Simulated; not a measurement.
The calculation used DFT PBE, scalar-relativistic, plane waves, PAW. All cells share a 420 eV cutoff and Γ-centred k meshes spaced about 0.3 Å⁻¹ or finer (0.25 for metals, 2π included). No spin polarisation in the final relaxations.

All energies are static (0 K, no zero-point motion). All come from trial cells, and lower structures may exist.

**Question.** Which of these relaxed structures of La2Ta is the lowest in energy?
A.

```cif
data_structure
_symmetry_space_group_name_H-M 'P6/mmm'
_symmetry_Int_Tables_number 191
_cell_length_a 5.4615
_cell_length_b 5.4615
_cell_length_c 3.1539
_cell_angle_alpha 90.000
_cell_angle_beta 90.000
_cell_angle_gamma 120.000
_cell_volume 81.47
loop_
_atom_site_label
_atom_site_type_symbol
_atom_site_symmetry_multiplicity
_atom_site_Wyckoff_symbol
_atom_site_fract_x
_atom_site_fract_y
_atom_site_fract_z
_atom_site_occupancy
La1 La 2 d 0.33333 0.66667 0.50000 1
Ta1 Ta 1 a 0.00000 0.00000 0.00000 1
```

B.

```cif
data_structure
_symmetry_space_group_name_H-M 'P-3m1'
_symmetry_Int_Tables_number 164
_cell_length_a 3.3495
_cell_length_b 3.3495
_cell_length_c 8.6351
_cell_angle_alpha 90.000
_cell_angle_beta 90.000
_cell_angle_gamma 120.000
_cell_volume 83.90
loop_
_atom_site_label
_atom_site_type_symbol
_atom_site_symmetry_multiplicity
_atom_site_Wyckoff_symbol
_atom_site_fract_x
_atom_site_fract_y
_atom_site_fract_z
_atom_site_occupancy
La1 La 2 d 0.33333 0.66667 0.80290 1
Ta1 Ta 1 b 0.00000 0.00000 0.50000 1
```

C.

```cif
data_structure
_symmetry_space_group_name_H-M 'R32:H'
_symmetry_Int_Tables_number 155
_cell_length_a 5.7874
_cell_length_b 5.7874
_cell_length_c 17.1082
_cell_angle_alpha 90.000
_cell_angle_beta 90.000
_cell_angle_gamma 120.000
_cell_volume 496.25
loop_
_atom_site_label
_atom_site_type_symbol
_atom_site_symmetry_multiplicity
_atom_site_Wyckoff_symbol
_atom_site_fract_x
_atom_site_fract_y
_atom_site_fract_z
_atom_site_occupancy
La1 La 9 d 0.31789 0.31789 0.00000 1
La2 La 3 b 0.66667 0.33333 0.83333 1
Ta1 Ta 6 c 0.00000 0.00000 0.83329 1
```

**Answer.** B. It has La and Ta ordered on fcc sites, space group P-3m1 (No. 164); the next, A, with space group P6/mmm (No. 191), lies 12 meV/atom higher. Counting all near atoms (those within 1.25 times the shortest distance at each site; a plus sign parts nearer from farther groups), the lowest has La 9+3, Ta 12 and the next has La 5+6, Ta 2+12. Even the lowest lies +0.52 eV/atom against the elements.

The k mesh leaves some 4 meV/atom of noise in the energy of each metallic cell. Spin–orbit coupling, which can matter for Ta, is left out. A magnetic state wasn't ruled out in cells without spin, among them P6/mmm. With atoms moved at random, P-3m1 (by 225 meV/atom) fell into a lower structure. Without a clear test, and held by symmetry: P6/mmm and R32.

Some candidate types were left out of the draw beforehand, so a known form may be missing.

Time and hardware: 6 of the runs behind this (PBE cell relaxation; inputs of 3 to 6 atoms) needed 11 s to 2.8 min of wall time each (median 35 s), on one thread of Arm Neoverse V1. Launch command: `dft run input.yaml --threads 1 --pin off --max-ram 2560MiB --backend cpu --events-out ev --progress --plain --runs-dir out`. The hosts were shared, so the times are rough. The program was a development build.
